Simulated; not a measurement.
input.yaml

```yaml
crystal:
  lattice:
    - [-2.7814895756, 2.7814895756, 1.5186933083]
    - [2.7814895756, -2.7814895756, 1.5186933083]
    - [2.7814895756, 2.7814895756, -1.5186933083]
  atoms:
    - { symbol: Hf, position: [0.0, 0.0, 0.0] }
    - { symbol: Hf, position: [0.75, 0.25, 0.5] }
hamiltonian:
  xc: rpbe
  pseudopotentials:
    kind: paw
    paw:
      Hf: "pseudopotentials/Hf.paw"
basis:
  ecutwfc: 420
  fft_grid_basis: typed
kpoints:
  mp_grid: { grid: [12, 12, 8], shift: [0, 0, 0] }
magnetization:
  spin_polarized: false
scf:
  occupations: { method: fermi_dirac, width: 0.1 }
relax:
  max_steps: 60
  f_tol: 0.01
  cell: {}
output:
  write_density: true
  write_potential: true
  elf: true
  volumetric_format: npy
```

and its output:

```
Warning: crystal.symmetry: narrowed to the stabiliser of the k-point mesh — unitary ops 16 → 4; excluded 12 operations that carry a point of the 12×12×8 mesh (shift [0, 0, 0]) off the mesh (the run samples exactly the mesh kpoints.mp_grid names, as under crystal.symmetry.detect: false, and its converged state has the mesh's symmetry, not the crystal's; ε∞, the Born charges and the force constants of a linear response (`dielectric:` by the response, `phonons.method: dfpt`) are averaged over those of the crystal's operations that the state keeps within a tolerance, where `mesh_tensors`, `unaveraged_element` or `gamma_mean_max_change_ev_ang2` stands beside them; a row that `dielectric.field_direction` solves alone is averaged likewise, with nothing beside; a Γ-centred mesh of equal divisions is mapped onto itself by every operation and keeps the whole group, as does a half-shifted one under kpoints.further_shifts: images)
Engine: dft, aarch64-unknown-linux-gnu
Pseudopotentials: kind: paw
Pseudopotential: Hf, paw, valence charge 26, recommended cutoff 420 eV (normal) 
Functional definition: RPBE
  parameter kappa = 0.804
  parameter beta = 0.06672455060314922
  exchange = rpbe_x(kappa = kappa, mu = beta*pi^2/3)
  correlation = pbe_c(beta = beta)
Crystal: 2 atoms, lattice volume = 46.999 Å³
Basis set: ecut = 420 eV, 893 PW (Γ), exchange–correlation on 60×60×60 points (8 copies of the dense FFT grid, shifted against one another)
Bands: 32, of which v1, the nominal top of the filled ones, is band 26 counted from 1 (25 counted from 0)
Symmetry: 4 space group operations
k-points: 320 of 1152
Non-local potential: Hf, projectors of the file, l = 0: 3, l = 1: 2, l = 2: 2, l = 3: 3
PAW form: soft (Blöchl's): semilocal exchange-correlation on the pseudo side does not see the compensation charge
PAW frozen core: Hf, regenerated for the run's functional, and the local potential with it (the file was generated under x = pbe(κ = 0.804, μ = 0.2195149727645171), c = pbe(β = 0.06672455060314922))
PAW one-centre angular grid: Hf, 590 points (default); XC on 64 Gauss nodes
Initial density: superposition of atomic densities (neutral atoms: chi_scale 0, normalization atom), corrected by the library's trained network
Initial wavefunctions: pseudopotential atomic-orbital guess
Functional: x = rpbe, c = pbe(β = 0.06672455060314922)
SCF iter   1: F=—  HF=-31466.263385 eV  |F-HF|=—  |Δ(HF+E_count)|=         —  Δρ=4.38e-3  dr2=7.19e-3  ethr=1.77e-3  ⟨swp⟩=4.8  Hψ=33847  notcnv=0  defer=5
SCF iter   2: F=—  HF=-31466.263737 eV  |F-HF|=—  |Δ(HF+E_count)|=   3.52e-4  Δρ=2.77e-3  dr2=3.05e-3  ethr=1.38e-5  ⟨swp⟩=2.2  Hψ=15303  notcnv=0  defer=7
SCF iter   3: F=—  HF=-31466.264197 eV  |F-HF|=—  |Δ(HF+E_count)|=   4.60e-4  Δρ=7.08e-4  dr2=1.66e-4  ethr=5.87e-6  ⟨swp⟩=2.0  Hψ=15938  notcnv=0  defer=7
SCF iter   4: F=—  HF=-31466.263860 eV  |F-HF|=—  |Δ(HF+E_count)|=   3.37e-4  Δρ=3.71e-4  dr2=4.53e-5  ethr=3.19e-7  ⟨swp⟩=2.5  Hψ=19393  notcnv=0  defer=7
SCF iter   5: F=—  HF=-31466.263839 eV  |F-HF|=—  |Δ(HF+E_count)|=   2.08e-5  Δρ=9.16e-5  dr2=2.57e-6  ethr=8.72e-8  ⟨swp⟩=2.0  Hψ=18571  notcnv=0  defer=7
SCF iter   6: F=—  HF=-31466.263839 eV  |F-HF|=—  |Δ(HF+E_count)|=   1.64e-7  Δρ=2.39e-5  dr2=1.44e-7  ethr=4.94e-9  ⟨swp⟩=2.0  Hψ=18632  notcnv=0  defer=7
SCF iter   7: F=-31466.263839 eV  HF=-31466.263839 eV  |F-HF|=6.32e-8  |Δ(HF+E_count)|=   1.48e-7  Δρ=6.65e-6  dr2=1.43e-8  ethr=1.92e-10  ⟨swp⟩=9.3  Hψ=73929  notcnv=0
SCF 1 converged in 7 iterations: F = -31466.263839 eV  dr2 = 1.43e-8
...
basis re-selected at this cell: Δ(F+E_penalty+E_count) = -3.307e-4 eV, ΔP = -0.004 GPa vs the last step (what re-selecting the basis moved, of the pressure what is left beyond the Pulay correction that the steps carried, after the strain that the cell walked since its last selection, with what the two solves' SCF thresholds leave and, on support functions, any second-order correction that the steps lacked; it is no measure of the basis error at this ecutwfc). This SCF's stress stands 1.32e-2 GPa from its target on what of the cell is left free (relax.cell.stress_tol is 5.00e-2 GPa) and its largest allowed force component is 2.57e-5 eV/Å (relax.f_tol is 1.00e-2 eV/Å): within both
SCF converged after 7 iterations
Free energy (F): -31467.201755 eV
Harris-Foulkes:  -31467.201755 eV  (|F-HF|=1.46e-11)
Internal energy: -31467.155218 eV  (E = F + TS)
E sigma→0 (E₀):  -31467.178487 eV
Entropy (-TS):   -0.046537 eV (-23.269 meV/atom)
Fermi energy:    17.920003 eV
--- Per-component energies (eV) ---
  E_band       = -30.731062
  E_kinetic    = 847.035947
  E_local      = -11036.905641  (includes V_loc(G=0)·N_el)
  E_nonlocal   = -2492.097083
  E_hartree    = 5167.870744
  E_xc         = -600.379666
  E_vxc        = -531.108391  (∫ρ·V_xc dr)
  E_paw        = -13879.500138  (= ΣΔE_a)
  E_vpaw       = 2846.602741  (= ΣTr[D̂ρ^β])
  E_aug_tail   = -0.000002  (compensation charges beyond the density's cutoff)
  E_ewald      = -9472.807425
  E_core_change = -0.371954  (= ΣΔE_core)
  E_smearing   = -0.046537  (= −TS)
  E_closure    = 0.000000  (closes the sum)
  Σ components = -31467.201755   (vs F -31467.201755, Δ=0.00e0)
--- Forces (eV/Å), atoms counted from 1 ---
  atom   1  Hf     0.00002567    -0.00002567     0.00000000
  atom   2  Hf    -0.00002567     0.00002567     0.00000000
  max |Σ_I F_I| component: 0.00e0 eV/Å
--- Stress (GPa, compression-positive) ---
       -0.003665       0.009507       0.002716
        0.009507      -0.003665       0.002716
        0.002716       0.002716      -0.006269
  P = ⅓ Tr σ = -0.0045 GPa (-0.045 kbar)
--- Band table (eV; the first three rows and the last of 320) ---
  k-point 0: bands = ["-44.0422", "-43.9710", "-12.9952", "-12.5425", "-12.5138", "-12.3372", "-12.3200", "-12.3072", "6.0118", "6.0307", "6.0331", "6.0438", "6.0446", "6.0457", "6.0490", "6.0497", "6.0694", "6.0727", "6.0784", "6.0858", "6.0884", "6.1104", "11.0653", "14.6844", "16.1734", "17.8500", "18.4218", "19.5858", "20.7239", "21.1086", "22.2815", "22.7775"]
  k-point 1: bands = ["-44.0358", "-43.9700", "-12.9702", "-12.6228", "-12.5009", "-12.3852", "-12.3376", "-12.3232", "6.0147", "6.0246", "6.0362", "6.0392", "6.0439", "6.0461", "6.0522", "6.0528", "6.0673", "6.0694", "6.0808", "6.0890", "6.0902", "6.1036", "11.4280", "15.0380", "16.3202", "17.7115", "18.6065", "19.2263", "20.6507", "21.0812", "21.5941", "23.2283"]
  k-point 2: bands = ["-44.0192", "-43.9688", "-12.9180", "-12.7945", "-12.5529", "-12.4668", "-12.3577", "-12.3415", "6.0138", "6.0139", "6.0319", "6.0363", "6.0486", "6.0513", "6.0529", "6.0552", "6.0645", "6.0743", "6.0810", "6.0931", "6.0939", "6.0953", "12.4207", "15.7211", "16.7353", "17.2525", "18.5771", "19.0186", "20.3640", "20.6969", "21.5427", "23.2645"]
  k-point 319: bands = ["-43.9813", "-43.9813", "-13.0793", "-13.0793", "-12.4437", "-12.4437", "-12.3828", "-12.3828", "6.0048", "6.0048", "6.0375", "6.0375", "6.0458", "6.0458", "6.0621", "6.0621", "6.0730", "6.0730", "6.0897", "6.0897", "6.0903", "6.0903", "14.5783", "14.5783", "17.8641", "17.8641", "18.4441", "18.4441", "20.2398", "20.2398", "22.6735", "22.6735"]
--- Relaxed structure (23 steps of the walk, 21 accepted, 2 SCFs on fresh bases) ---
  F+E_penalty+E_count = -31467.20175545 eV   max|allowed force component| = 2.567e-5 eV/Å   (the final SCF, on the basis selected at the relaxed cell)
  cell:  # Å, volume = 49.0246 Å³
    - [-3.3846257184258706, 3.8454646379285924, 1.5047332102742836]
    - [3.8454646379285924, -3.3846257184258706, 1.5047332102742836]
    - [2.1519282361653715, 2.1519282361653715, -0.6607058851901724]
  atoms:
    - { symbol: Hf, position: [0.020399455441815748, -0.020399455441815748, 0.0] }
    - { symbol: Hf, position: [0.7296005445581841, 0.27039945544181576, 0.49999999999999994] }
```

Time and hardware: the RPBE relaxation behind this (2 atoms in its input) took 6.5 min of wall time on 2 threads of Arm Neoverse V1. The host was shared with other jobs. The program was a development build.
